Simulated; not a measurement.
The cell is B4Sb3P, ordered on the zincblende lattice (P-43m) with 8 atoms a cell; cell and atoms were relaxed with r2SCAN. Space group P-43m (No. 215), cubic; conventional cell a = 5.069 Å, 16.28 Å³ an atom. Around P lie 4 B at 2.04 Å; around B lie 1 P at 2.04 Å and 3 Sb at 2.25 Å; around Sb lie 4 B at 2.25 Å.

```yaml
crystal:
  lattice:
    - [5.06887, 0.00000, 0.00000]
    - [0.00000, 5.06887, 0.00000]
    - [0.00000, 0.00000, 5.06887]
  atoms:
    - { symbol: P, position: [0.00000, 0.00000, 0.00000] }
    - { symbol: B, position: [0.76814, 0.76814, 0.76814] }
    - { symbol: Sb, position: [0.50000, 0.50000, 0.00000] }
    - { symbol: B, position: [0.23186, 0.23186, 0.76814] }
    - { symbol: Sb, position: [0.50000, 0.00000, 0.50000] }
    - { symbol: B, position: [0.23186, 0.76814, 0.23186] }
    - { symbol: Sb, position: [0.00000, 0.50000, 0.50000] }
    - { symbol: B, position: [0.76814, 0.23186, 0.23186] }
```

4 runs of a plane-wave code on this cell differ in the functional (and in the settings that go with it). Levels are in eV from each run's valence top; v1 is the last filled band, c1 the first empty one.

Run A, mean stress -1.5 GPa (compression positive):
```tsv
point	v2	v1	c1	c2
Γ	0.00	0.00	1.37	1.37
X	-2.21	-2.21	1.68	2.12
M	-1.79	-1.13	2.87	3.39
```

Run B, mean stress +1.3 GPa (compression positive):
```tsv
point	v2	v1	c1	c2
Γ	0.00	0.00	0.89	0.89
X	-1.99	-1.99	1.11	1.56
M	-1.62	-1.00	2.21	2.63
```

Run C, mean stress 0.0 GPa (compression positive):
```tsv
point	v2	v1	c1	c2
Γ	0.00	0.00	0.99	0.99
X	-2.13	-2.13	1.23	1.72
M	-1.74	-1.09	2.39	2.84
```

Run D, mean stress -1.6 GPa (compression positive):
```tsv
point	v2	v1	c1	c2
Γ	0.00	0.00	2.02	2.02
X	-2.26	-2.26	2.33	2.76
M	-1.84	-1.17	3.53	4.06
```

**Question.** Match the runs to PBE, r2SCAN, HSE06, PBE0.

**Answer.** A is HSE06, B is PBE, C is r2SCAN, D is PBE0. In order of the gap: PBE 0.82, r2SCAN 0.93, HSE06 1.33, PBE0 1.98 eV. The stress vanishes for r2SCAN, which relaxed the cell.

Note: simulated data, non-magnetic, for a generated structure that need not be the stable one.

No spin-orbit coupling is included; it can move band edges with weight on the heavy atoms by tenths of an eV.

The program warns that its thresholds are loose for a hybrid's stress.

The meshes of the hybrids are coarse, so their gaps aren't converged to the digits shown.

Wall times with 8 atoms in the input: r2SCAN single point, 7.8 s; PBE band structure, 7.8 s; r2SCAN relaxation, 11 s; PBE relaxation, 16 s; HSE06 single point, 85 s; PBE0 single point, 86 s. They ran on 4 threads of Arm Neoverse V2. Launch command: `dft run input.yaml --threads 4 --pin off --max-ram 6451MiB --backend cpu --events-out ev --progress --plain --runs-dir out`. Each time covers all that its run computed. The hosts were shared with other jobs. The program was a development build.
